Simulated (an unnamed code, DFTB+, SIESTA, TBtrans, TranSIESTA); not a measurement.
# Green-function transport: N2 in line between two C chains (relaxed at zero bias, lead layers held), part 5 of 6

Aim: how much does the transmission of N2 in line between two C chains (relaxed at zero bias, lead layers held) hang on the level of theory, and what does each level cost? The current runs along the third cell vector; the first and last atoms are layers of the leads.

SIESTA 5.4.2, the unnamed code, TranSIESTA 5.4.2, TBtrans 5.4.2 and DFTB+ 25.1 with libNEGF; PBE, numerical atomic orbitals (DZP), PseudoDojo norm-conserving files converted to PSML; other levels are named step by step (the session's first sound run).

So far, transmission at the Fermi level: step 3 (the same cell by plane waves, PBE) 1.85; step 6 (TBtrans, PBE PseudoDojo norm-conserving, case PBE, DZP) 1.82; step 8 (TBtrans, PBE PseudoDojo norm-conserving, case basis SZ) 1.82. Also open channels of the lead: step 6 2.00; step 8 2.00.

## Step 9: The source contact

This step: DFTB with the mio-1-1 Slater-Koster set, self-consistent charges, non-equilibrium Green functions with a Poisson solver (DFTB+ 25.1 with libNEGF).

Changed here: DFTB, mio. A cheaper Hamiltonian on the same geometry shows what the approximation costs. DFTB+ wants the junction with two more principal layers on either side as contacts, as in geo.gen. Each contact's Hamiltonian, charges and Fermi level come from a bulk run of its two layers; for a wire the k-points stand on the first axis by the program's rule. The drain runs alike.

File dftb_in.hsd:

```
Geometry = GenFormat {
  <<< "geo.gen"
}
Transport {
  Device {
    AtomRange = 1 18
    FirstLayerAtoms = 1 7 13
  }
  Contact {
    Id = "source"
    AtomRange = 19 30
  }
  Contact {
    Id = "drain"
    AtomRange = 31 42
  }
  Task = ContactHamiltonian {
    ContactId = "source"
  }
}
Hamiltonian = DFTB {
  SCC = Yes
  SccTolerance = 1e-05
  MaxSccIterations = 250
  Mixer = Broyden {
    MixingParameter = 0.05
  }
  SlaterKosterFiles = Type2FileNames {
    Prefix = "skf/"
    Separator = "-"
    Suffix = ".skf"
  }
  MaxAngularMomentum {
    C = "p"
    N = "p"
  }
  TruncateSKRange = {
    SKMaxDistance [Angstrom] = 5.76
    HardCutoff = Yes
  }
  Filling = Fermi {
    Temperature [K] = 300
  }
  KPointsAndWeights = SupercellFolding {
    24 0 0
    0 1 0
    0 0 1
    0.5 0.0 0.0
  }
}
ParserOptions {
  ParserVersion = 14
}
```

File geo.gen:

```
42 C
  C N
   1 1     4.500000     4.500000     0.640000
   2 1     4.500000     4.500000     1.920000
   3 1     4.500000     4.500000     3.200000
   4 1     4.500000     4.500000     4.480000
   5 1     4.500000     4.500000     5.760000
   6 1     4.500000     4.500000     7.040000
   7 1     4.500000     4.500000     8.323226
   8 1     4.500000     4.500000     9.603877
   9 2     4.500000     4.500000    10.821261
  10 2     4.500000     4.500000    12.030537
  11 1     4.500000     4.500000    13.247927
  12 1     4.500000     4.500000    14.528571
  13 1     4.500000     4.500000    15.811800
  14 1     4.500000     4.500000    17.091800
  15 1     4.500000     4.500000    18.371800
  16 1     4.500000     4.500000    19.651800
  17 1     4.500000     4.500000    20.931800
  18 1     4.500000     4.500000    22.211800
  19 1     4.500000     4.500000    -7.040000
  20 1     4.500000     4.500000    -5.760000
  21 1     4.500000     4.500000    -4.480000
  22 1     4.500000     4.500000    -3.200000
  23 1     4.500000     4.500000    -1.920000
  24 1     4.500000     4.500000    -0.640000
  25 1     4.500000     4.500000   -14.720000
  26 1     4.500000     4.500000   -13.440000
  27 1     4.500000     4.500000   -12.160000
  28 1     4.500000     4.500000   -10.880000
  29 1     4.500000     4.500000    -9.600000
  30 1     4.500000     4.500000    -8.320000
  31 1     4.500000     4.500000    23.491800
  32 1     4.500000     4.500000    24.771800
  33 1     4.500000     4.500000    26.051800
  34 1     4.500000     4.500000    27.331800
  35 1     4.500000     4.500000    28.611800
  36 1     4.500000     4.500000    29.891800
  37 1     4.500000     4.500000    31.171800
  38 1     4.500000     4.500000    32.451800
  39 1     4.500000     4.500000    33.731800
  40 1     4.500000     4.500000    35.011800
  41 1     4.500000     4.500000    36.291800
  42 1     4.500000     4.500000    37.571800
```

Run with:

```console
$ OMP_NUM_THREADS=1 dftb+ > mio11.source.out
```

What it wrote:

```text
|  DFTB+ development version (commit: a23bfb2)
[...]
WARNING!
-> Artificially truncating the SK table, this is normally a bad idea!
[...]
WARNING!
-> Dipole printed for extended system : value printed is not well defined
[...]
Mode:                        Static calculation
Self consistent charges:     Yes
SCC-tolerance:                 0.100000E-04
Max. scc iterations:                    250
[...]
Electronic solver:           Relatively robust
Mixer:                       Broyden mixer
[...]
Included shells:             C:  s, p
                             N:  s, p
[...]
***  Geometry step: 0
 iSCC Total electronic   Diff electronic      SCC error
[...]
1   -0.21738390E+02    0.00000000E+00    0.13322676E-13
Total Energy:                      -20.2736049057 H         -551.6729 eV
Extrapolated to 0K:                -20.2736692847 H         -551.6746 eV
Total Mermin free energy:          -20.2737336637 H         -551.6764 eV
[...]
shiftcont_source.bin written to file
```

Numbers from this step:

| Property | Result |
| --- | --- |
| Fermi energy | -4.966 eV |

## Step 10: Transmission at zero bias, case DFTB, mio

Changed here: DFTB, mio. A cheaper Hamiltonian on the same geometry shows what the approximation costs. The hoppings are cut so that a layer touches its neighbours alone. The energy range is centred on the contact run's Fermi level.

Edit dftb_in.hsd of step 9 so:

```diff
@@ -11,2 +11,4 @@
     AtomRange = 19 30
+    Potential [eV] = 0
+    Temperature [K] = 300
   }
@@ -15,6 +17,6 @@
     AtomRange = 31 42
+    Potential [eV] = 0
+    Temperature [K] = 300
   }
-  Task = ContactHamiltonian {
-    ContactId = "source"
-  }
+  Task = UploadContacts {}
 }
@@ -43,7 +45,25 @@
   }
-  KPointsAndWeights = SupercellFolding {
-    24 0 0
-    0 1 0
-    0 0 1
-    0.5 0.0 0.0
+  Electrostatics = Poisson {
+    PoissonBox [Angstrom] = 14.00 14.00 22.85
+    MinimalGrid [Angstrom] = 0.5 0.5 0.5
+    PoissonAccuracy = 1e-6
+    SavePotential = Yes
+  }
+  Solver = GreensFunction {
+    Delta = 1e-05
+    ContourPoints = 20 20
+    LowestEnergy [eV] = -40.0
+    RealAxisStep [eV] = 0.02
+    EnclosedPoles = 3
+  }
+}
+Analysis {
+  TunnelingAndDos {
+    EnergyRange [eV] = -6.9659 -2.9659
+    EnergyStep [eV] = 0.025
+    Delta = 1e-05
+    Region {
+      Atoms = 7:12
+      Label = "channel"
+    }
   }
```

geo.gen is that of step 9.

Run with:

```console
$ OMP_NUM_THREADS=1 dftb+ > mio11.v0.out
```

What it wrote:

```text
|  DFTB+ development version (commit: a23bfb2)
[...]
WARNING!
-> Missing Fermi level - required to be set in solver block or read from a contact shift file
[...]
WARNING!
-> Missing Fermi level - required to be set in solver block or read from a contact shift file
[...]
WARNING!
-> Artificially truncating the SK table, this is normally a bad idea!
[...]
(negf_init) CONTACT INFO #1 "source"
[...]
Potential (with built-in):          0.0000000000 H            0.0000 eV
[...]
iSCC Total electronic   Diff electronic      SCC error
   11   -0.34170398E+02    0.25410899E-03    0.49280992E-03
[...]
Number of cycles executed =  3/ 60
[...]
iSCC Total electronic   Diff electronic      SCC error
   12   -0.34170329E+02    0.17554705E-03    0.90763408E-04
[...]
Number of cycles executed =  3/ 60
[...]
iSCC Total electronic   Diff electronic      SCC error
[...]
13   -0.34170330E+02    0.69017655E-04    0.58541822E-05
[...]
Total Energy:                      -31.6920314027 H         -862.3841 eV
[...]
CALCULATION OF COHERENT TRANSMISSION: 161 points  parallelized on 1 processes
  contacts:   1  2 current:    0.00000E+00 A
```

One spin. The transmission by energy, zero at the Fermi level:

```
energy (eV)  transmission
     -2.000          1.84
     -1.800          1.83
     -1.600          1.83
     -1.400          1.83
     -1.200          1.83
     -1.000          1.84
     -0.800          1.84
     -0.600          1.84
     -0.400          1.84
     -0.350          1.84
     -0.200          1.84
      0.000          1.84
      0.200          1.84
      0.400          1.83
      0.600          1.82
      0.800          1.81
      1.000          1.80
      1.200          1.79
      1.400          1.79
      1.600          1.78
      1.800          1.77
      2.000          1.77
```

The conductance is 1.84 G0, 1.1 % over that of the case PBE, DZP.

## Step 11: Transmission at zero bias, case DFTB without charge response

This step: DFTB with the cp2k-nonscc Slater-Koster set, no charge response, Green functions (DFTB+ 25.1 with libNEGF).

Changed here: DFTB without charge response. A cheaper Hamiltonian on the same geometry shows what the approximation costs. The hoppings are cut so that a layer touches its neighbours alone. The energy range is centred on the contact run's Fermi level.

File dftb_in.hsd:

```
Geometry = GenFormat {
  <<< "geo.gen"
}
Transport {
  Device {
    AtomRange = 1 18
    FirstLayerAtoms = 1 7 13
  }
  Contact {
    Id = "source"
    AtomRange = 19 30
    Potential [eV] = 0
    Temperature [K] = 300
  }
  Contact {
    Id = "drain"
    AtomRange = 31 42
    Potential [eV] = 0
    Temperature [K] = 300
  }
  Task = UploadContacts {}
}
Hamiltonian = DFTB {
  SCC = No
  SlaterKosterFiles = Type2FileNames {
    Prefix = "skf/"
    Separator = "-"
    Suffix = ".skf"
  }
  MaxAngularMomentum {
    C = "p"
    N = "p"
  }
  PolynomialRepulsive = SetForAll { Yes }
  TruncateSKRange = {
    SKMaxDistance [Angstrom] = 5.76
    HardCutoff = Yes
  }
  Filling = Fermi {
    Temperature [K] = 300
  }
  Solver = TransportOnly {}
}
Analysis {
  TunnelingAndDos {
    EnergyRange [eV] = -7.0591 -3.0591
    EnergyStep [eV] = 0.025
    Delta = 1e-05
    Region {
      Atoms = 7:12
      Label = "channel"
    }
  }
}
ParserOptions {
  ParserVersion = 14
}
```

geo.gen is that of step 10.

Run with:

```console
$ OMP_NUM_THREADS=1 dftb+ > cp2knonscc.v0.out
```

What it wrote:

```text
|  DFTB+ development version (commit: a23bfb2)
[...]
WARNING!
-> Missing Fermi level - required to be set in solver block or read from a contact shift file
[...]
WARNING!
-> Missing Fermi level - required to be set in solver block or read from a contact shift file
[...]
WARNING!
-> Artificially truncating the SK table, this is normally a bad idea!
[...]
(negf_init) CONTACT INFO #1 "source"
[...]
(negf_init) CONTACT INFO #2 "drain"
[...]
Number of poles:            3
[...]
Mode:                        Static calculation
Self consistent charges:     No
[...]
Electronic solver:           Transport Only (no energies)
[...]
Included shells:             C:  s, p
                             N:  s, p
[...]
***  Geometry step: 0
[...]
Number of PLs: 3
[...]
CALCULATION OF COHERENT TRANSMISSION: 161 points  parallelized on 1 processes
  contacts:   1  2 current:    0.00000E+00 A
```

One spin. Table of transmission by energy, zero at the Fermi level:

```
energy (eV)  transmission
     -2.000          1.97
     -1.900          1.97
     -1.800          1.97
     -1.700          1.96
     -1.600          1.96
     -1.500          1.96
     -1.400          1.96
     -1.300          1.95
     -1.200          1.95
     -1.100          1.95
     -1.000          1.94
     -0.900          1.94
     -0.800          1.94
     -0.700          1.94
     -0.600          1.93
     -0.500          1.93
     -0.400          1.93
     -0.300          1.93
     -0.200          1.92
     -0.100          1.92
      0.000          1.92
      0.100          1.92
      0.200          1.91
      0.300          1.91
      0.400          1.91
      0.500          1.91
      0.600          1.90
      0.700          1.90
      0.800          1.90
      0.900          1.90
      1.000          1.90
      1.100          1.89
      1.200          1.89
      1.300          1.89
      1.400          1.89
      1.500          1.89
      1.600          1.88
      1.700          1.88
      1.800          1.88
      1.900          1.88
      2.000          1.88
```

The conductance is 1.92 G0, 5.4 % over that of the case PBE, DZP.

## Step 12: The junction as a periodic cell, case GFN1-xTB

This step: GFN1-xTB Hamiltonian of the periodic cell between leads' self-energies (DFTB+ 25.1).

Changed here: GFN1-xTB. A cheaper Hamiltonian on the same geometry shows what the approximation costs. The periodic cell gives self-consistent charges, from which the Hamiltonian is then written out; one principal layer of the lead was run in the same way.

File dftb_in.hsd:

```
Geometry = GenFormat {
  <<< "geo.gen"
}
Hamiltonian = xTB {
  Method = "GFN1-xTB"
  SccTolerance = 1e-06
  MaxSccIterations = 300
  Mixer = Broyden {
    MixingParameter = 0.1
  }
  Filling = Fermi {
    Temperature [K] = 300
  }
  KPointsAndWeights = SupercellFolding {
    1 0 0
    0 1 0
    0 0 2
    0.0 0.0 0.0
  }
}
Options {
  WriteChargesAsText = Yes
}
Analysis {
  MullikenAnalysis = Yes
  PrintForces = Yes
}
ParserOptions {
  ParserVersion = 14
}
```

File geo.gen:

```
18 S
  C N
   1 1     4.500000     4.500000     0.640000
   2 1     4.500000     4.500000     1.920000
   3 1     4.500000     4.500000     3.200000
   4 1     4.500000     4.500000     4.480000
   5 1     4.500000     4.500000     5.760000
   6 1     4.500000     4.500000     7.040000
   7 1     4.500000     4.500000     8.323226
   8 1     4.500000     4.500000     9.603877
   9 2     4.500000     4.500000    10.821261
  10 2     4.500000     4.500000    12.030537
  11 1     4.500000     4.500000    13.247927
  12 1     4.500000     4.500000    14.528571
  13 1     4.500000     4.500000    15.811800
  14 1     4.500000     4.500000    17.091800
  15 1     4.500000     4.500000    18.371800
  16 1     4.500000     4.500000    19.651800
  17 1     4.500000     4.500000    20.931800
  18 1     4.500000     4.500000    22.211800
  0.0 0.0 0.0
  9.000000 0.000000 0.000000
  0.000000 9.000000 0.000000
  0.000000 0.000000 22.851800
```

Run with:

```console
$ OMP_NUM_THREADS=1 dftb+ > dftb.out
```

What it wrote:

```text
|  DFTB+ development version (commit: a23bfb2)
[...]
WARNING!
-> Dipole printed for extended system : value printed is not well defined
[...]
Mode:                        Static calculation
Self consistent charges:     Yes
SCC-tolerance:                 0.100000E-05
Max. scc iterations:                    300
[...]
Electronic solver:           Relatively robust
Mixer:                       Broyden mixer
[...]
-> parametrization:          GFN1-xTB
-> repulsion:                Yes
-> dispersion:               Yes
-> halogen bonding:          Yes
-> electrostatics:           Yes
   -> isotropic:             Yes
   -> anisotropic:           No
   -> third-order:           Yes
[...]
Included shells:             C:  s, p
                             N:  s, p
[...]
***  Geometry step: 0
 iSCC Total electronic   Diff electronic      SCC error
    1   -0.40756550E+02    0.00000000E+00    0.10845992E+01
    2   -0.40804208E+02   -0.40756550E+02    0.98405925E+00
    3   -0.40749690E+02   -0.47658696E-01    0.61218332E+00
    4   -0.40796552E+02    0.54518617E-01    0.33741816E+00
    5   -0.40816501E+02   -0.46862490E-01    0.51540896E-01
    6   -0.40817382E+02   -0.19948620E-01    0.15729471E-01
    7   -0.40817634E+02   -0.88149988E-03    0.68510754E-02
    8   -0.40817652E+02   -0.25194146E-03    0.19328248E-02
    9   -0.40817653E+02   -0.18124743E-04    0.74758194E-03
   10   -0.40817653E+02   -0.95029327E-06    0.17949439E-03
   11   -0.40817653E+02   -0.20246794E-06    0.11756828E-03
   12   -0.40817653E+02   -0.10639759E-07    0.15373220E-03
   13   -0.40817653E+02    0.73654292E-08    0.11516463E-04
   14   -0.40817653E+02   -0.74739859E-08    0.17181633E-05
[...]
15   -0.40817653E+02   -0.63522521E-10    0.14014957E-06
Total Energy:                      -39.7004610981 H        -1080.3045 eV
Extrapolated to 0K:                -39.7004610992 H        -1080.3045 eV
Total Mermin free energy:          -39.7004611004 H        -1080.3045 eV
```

This step gave:

* Fermi energy: -9.855 eV

[end of part 5 of 6]

[Logs are printed without paths, hosts, clocks, repeated set-up lines and the standing remarks that a program may print on its own settings, such as how far it seeks lower states.]

[Hosts, paths, dates, database ids (printed as entryN), source tags and the programs' standing remarks are cut or masked in the printed files.]

[The hand estimate by Mott's formula is printed only where it lies within 25 % of the full integral.]
